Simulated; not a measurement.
Input

```yaml
crystal:
  lattice:
    - [14.0, 0.0, 0.0]
    - [0.0, 14.4, 0.0]
    - [0.0, 0.0, 14.8]
  atoms:
    - { symbol: Cr, position: [0.5, 0.5, 0.5], spin: 4.0 }
  symmetry: { detect: false, time_reversal: true }
hamiltonian:
  xc: blyp
  pseudopotentials:
    kind: paw
    paw:
      Cr: "pseudopotentials/Cr.paw"
basis:
  ecutwfc: 420
  fft_grid_basis: typed
kpoints:
  mp_grid: { grid: [1, 1, 1], shift: [0, 0, 0] }
magnetization:
  spin_polarized: true
scf:
  occupations: { method: fermi_dirac, width: 0.01 }
output:
  write_density: true
  write_potential: true
  elf: true
  volumetric_format: npy
```

Output

```
Engine: dft, aarch64-unknown-linux-gnu
Pseudopotentials: kind: paw
Pseudopotential: Cr, paw, valence charge 14, recommended cutoff 420 eV (normal) 
Functional definition: BLYP
  parameter beta = 0.0042
  parameter a = 0.04918
  parameter b = 0.132
  parameter c = 0.2533
  parameter d = 0.349
  exchange = b88_x(beta = beta)
  correlation = lyp_c(a = a, b = b, c = c, d = d)
Crystal: 1 atoms, lattice volume = 2983.680 Å³
Basis set: ecut = 420 eV, 58327 PW (Γ), exchange–correlation on 192×200×200 points (8 copies of the dense FFT grid, shifted against one another)
Bands: 13, of which v1, the nominal top of the filled ones, is band 7 counted from 1 (6 counted from 0)
Symmetry: 1 space group operations
k-points: 1
Non-local potential: Cr, projectors of the file, l = 0: 3, l = 1: 2, l = 2: 3, l = 3: 1
PAW form: soft (Blöchl's): semilocal exchange-correlation on the pseudo side does not see the compensation charge
PAW frozen core: Cr, regenerated for the run's functional, and the local potential with it (the file was generated under x = pbe(κ = 0.804, μ = 0.2195149727645171), c = pbe(β = 0.06672455060314922))
PAW one-centre angular grid: Cr, 590 points (default); XC on 64 Gauss nodes
Initial density: superposition of atomic densities (neutral atoms: chi_scale 0, normalization atom)
Starting moments: Σ|m| = 4 μB on 1 of 1 site
Initial wavefunctions: pseudopotential atomic-orbital guess
Functional: x = b88, c = lyp
iter 1 solved again at ethr=1.38e-3 eV; its pass at ethr=3.10e-3 eV (dr2=1.94e-1 eV) is discarded
SCF iter   1: F=—  HF=-3381.055895 eV  |F-HF|=—  |Δ(HF+E_count)|=         —  Δρ=8.05e-3 (↑8.05e-3 ↓5.78e-3)  dr2=2.09e-1  dr2_m=1.30e0  M=6.000 μB ∫|m|=6.017 μB  β_m=0.30  ethr=1.38e-3  ⟨swp⟩=1.0  Hψ=228  notcnv=0
Mixer restart at iter 1: flushing history
spin=Collinear: Resta preconditioning applied to the charge; magnetization (m = ρ↑ − ρ↓) channel mixes plain (no charge-response kernel on spin).
SCF iter   2: F=—  HF=-3380.983798 eV  |F-HF|=—  |Δ(HF+E_count)|=   7.21e-2  Δρ=4.22e-3 (↑4.22e-3 ↓4.21e-3)  dr2=6.46e-3  dr2_m=4.85e-1  M=6.000 μB ∫|m|=6.016 μB  β_m=0.49  ethr=1.38e-3  ⟨swp⟩=4.0  Hψ=59  notcnv=0
SCF iter   3: F=—  HF=-3381.043365 eV  |F-HF|=—  |Δ(HF+E_count)|=   5.96e-2  Δρ=2.58e-3 (↑2.58e-3 ↓1.02e-3)  dr2=7.60e-2  dr2_m=8.67e-2  M=6.000 μB ∫|m|=6.017 μB  β_m=0.45  ethr=4.62e-5  ⟨swp⟩=4.0  Hψ=80  notcnv=0
SCF iter   4: F=—  HF=-3381.022874 eV  |F-HF|=—  |Δ(HF+E_count)|=   2.05e-2  Δρ=8.15e-5 (↑8.15e-5 ↓1.51e-5)  dr2=2.02e-4  dr2_m=5.23e-5  M=6.000 μB ∫|m|=6.016 μB  β_m=0.73  ethr=4.62e-5  ⟨swp⟩=4.5  Hψ=94  notcnv=0
SCF iter   5: F=—  HF=-3381.024484 eV  |F-HF|=—  |Δ(HF+E_count)|=   1.61e-3  Δρ=1.81e-5 (↑1.81e-5 ↓9.38e-6)  dr2=1.22e-5  dr2_m=3.59e-6  M=6.000 μB ∫|m|=6.016 μB  β_m=0.86  ethr=1.44e-6  ⟨swp⟩=4.5  Hψ=82  notcnv=0  defer=3
SCF iter   6: F=—  HF=-3381.025131 eV  |F-HF|=—  |Δ(HF+E_count)|=   6.47e-4  Δρ=1.56e-6 (↑1.56e-6 ↓8.13e-7)  dr2=5.91e-8  dr2_m=1.89e-8  M=6.000 μB ∫|m|=6.016 μB  β_m=0.85  ethr=8.73e-8  ⟨swp⟩=4.5  Hψ=67  notcnv=0  defer=3
iter 7 did not close the SCF: its close was put off for the exchange–correlation potential of the local minority spin (scf_convergence_deferred on its scf_iter line)
SCF iter   7: F=-3381.025136 eV  HF=-3381.025135 eV  |F-HF|=2.80e-7  |Δ(HF+E_count)|=   4.28e-6  Δρ=5.56e-7 (↑5.56e-7 ↓1.35e-7)  dr2=6.94e-9  dr2_m=2.68e-9  M=6.000 μB ∫|m|=6.016 μB  β_m=0.93  ethr=4.22e-10  ⟨swp⟩=7.0  Hψ=183  notcnv=0
Mixer restart at iter 7: flushing history
SCF iter   8: F=—  HF=-3381.025136 eV  |F-HF|=—  |Δ(HF+E_count)|=         —  Δρ=3.05e-8 (↑3.05e-8 ↓2.10e-8)  dr2=1.36e-10  dr2_m=6.18e-12  M=6.000 μB ∫|m|=6.016 μB  β_m=0.93  ethr=3.03e-9  ⟨swp⟩=1.5  Hψ=32  notcnv=0  defer=3
iter 9 did not close the SCF: its close was put off for the readings that it lacked (scf_convergence_deferred on its scf_iter line)
SCF iter   9: F=-3381.025136 eV  HF=-3381.025136 eV  |F-HF|=7.03e-10  |Δ(HF+E_count)|=   1.26e-9  Δρ=3.43e-8 (↑3.43e-8 ↓1.44e-8)  dr2=9.93e-11  dr2_m=7.39e-12  M=6.000 μB ∫|m|=6.016 μB  β_m=0.77  ethr=1.00e-12  ⟨swp⟩=6.0  Hψ=111  notcnv=0
iter 10 did not close the SCF: its close was put off for the readings that it lacked (scf_convergence_deferred on its scf_iter line)
SCF iter  10: F=-3381.025136 eV  HF=-3381.025136 eV  |F-HF|=1.51e-10  |Δ(HF+E_count)|=  5.95e-10  Δρ=1.76e-8 (↑1.76e-8 ↓2.52e-9)  dr2=5.72e-12  dr2_m=1.79e-12  M=6.000 μB ∫|m|=6.016 μB  β_m=0.66  ethr=1.00e-12  ⟨swp⟩=2.5  Hψ=83  notcnv=0
iter 11 did not close the SCF: its close was put off for the readings that it lacked (scf_convergence_deferred on its scf_iter line)
SCF iter  11: F=-3381.025136 eV  HF=-3381.025136 eV  |F-HF|=5.64e-11  |Δ(HF+E_count)|=  9.78e-11  Δρ=8.02e-9 (↑8.02e-9 ↓1.80e-9)  dr2=3.38e-12  dr2_m=2.96e-13  M=6.000 μB ∫|m|=6.016 μB  β_m=0.67  ethr=1.00e-12  ⟨swp⟩=1.0  Hψ=65  notcnv=0
iter 12 did not close the SCF: its close was put off for the readings that it lacked (scf_convergence_deferred on its scf_iter line)
SCF iter  12: F=-3381.025136 eV  HF=-3381.025136 eV  |F-HF|=9.09e-12  |Δ(HF+E_count)|=  4.91e-11  Δρ=4.26e-9 (↑4.26e-9 ↓2.70e-10)  dr2=4.30e-13  dr2_m=1.24e-13  M=6.000 μB ∫|m|=6.016 μB  β_m=0.62  ethr=1.00e-12  ⟨swp⟩=1.5  Hψ=72  notcnv=0
iter 13 did not close the SCF: its close was put off for the readings that it lacked (scf_convergence_deferred on its scf_iter line)
SCF iter  13: F=-3381.025136 eV  HF=-3381.025136 eV  |F-HF|=9.09e-13  |Δ(HF+E_count)|=  6.82e-12  Δρ=3.18e-9 (↑3.18e-9 ↓2.65e-10)  dr2=3.16e-13  dr2_m=6.17e-14  M=6.000 μB ∫|m|=6.016 μB  β_m=0.81  ethr=1.00e-12  ⟨swp⟩=1.0  Hψ=60  notcnv=0
SCF iter  14: F=-3381.025136 eV  HF=-3381.025136 eV  |F-HF|=4.55e-13  |Δ(HF+E_count)|=  1.82e-12  Δρ=2.06e-9 (↑2.06e-9 ↓1.38e-10)  dr2=1.21e-13  dr2_m=2.59e-14  M=6.000 μB ∫|m|=6.016 μB  ethr=1.00e-12  ⟨swp⟩=1.0  Hψ=60  notcnv=0
SCF 1 converged in 14 iterations: F = -3381.025136 eV  dr2 = 1.21e-13
iteration 14: the least curvature of the free energy that was read at this close is 0.762 (0.903 in the run's own bands): not negative
SCF converged after 14 iterations
Magnetization: 6.0000 μB (10.0000 up, 4.0000 down)
Absolute magnetization: 6.0164 μB (∫|ρ↑−ρ↓|, with the PAW one-centre terms)
Spin contamination: 0.0003 ħ² per cell (⟨S²⟩ above its minimum at these occupations)
Per-site moments (μB) at R_I (Å): [(5.999872801077873, 5.775)]
Free energy (F): -3381.025136 eV
Harris-Foulkes:  -3381.025136 eV  (|F-HF|=4.55e-13)
Internal energy: -3381.025136 eV  (E = F + TS)
E sigma→0 (E₀):  -3381.025136 eV
Fermi energy:    -2.817432 eV
--- Per-component energies (eV) ---
  E_band       = -428.264026
  E_kinetic    = 344.131696
  E_local      = -3941.222258  (includes V_loc(G=0)·N_el)
  E_nonlocal   = 90.769132
  E_hartree    = 1750.813165
  E_xc         = -133.558851
  E_vxc        = -169.244899  (∫ρ·V_xc dr)
  E_paw        = -1214.071490  (= ΣΔE_a)
  E_vpaw       = -254.324378  (= ΣTr[D̂ρ^β])
  E_aug_tail   = 0.000376  (compensation charges beyond the density's cutoff)
  E_ewald      = -277.901696
  E_core_change = 0.014790  (= ΣΔE_core)
  E_smearing   = -0.000000  (= −TS)
  E_closure    = 0.000000  (closes the sum)
  Σ components = -3381.025136   (vs F -3381.025136, Δ=0.00e0)
--- Band table (eV) ---
  k-point 0 ↑: bands = ["-74.3575", "-45.8712", "-45.8712", "-45.8712", "-4.1635", "-3.3762", "-3.3762", "-3.3762", "-3.3762", "-3.3762", "-0.9259", "-0.9245", "-0.9226"]
  k-point 0 ↓: bands = ["-70.0984", "-41.7166", "-41.7166", "-41.7166", "-2.2748", "0.0626", "0.0628", "0.0657", "0.0658", "0.0659", "0.1183", "0.3451", "0.3593"]
```

Command:

```sh
dft run input.yaml --threads 4 --pin off --max-ram 8192MiB --backend cpu --events-out ev --progress --plain --runs-dir out
```

On 4 threads of Arm Neoverse V1 (shared host) this took about 73 s of wall time and 280 s of CPU time, with 1.7 GiB at the peak.
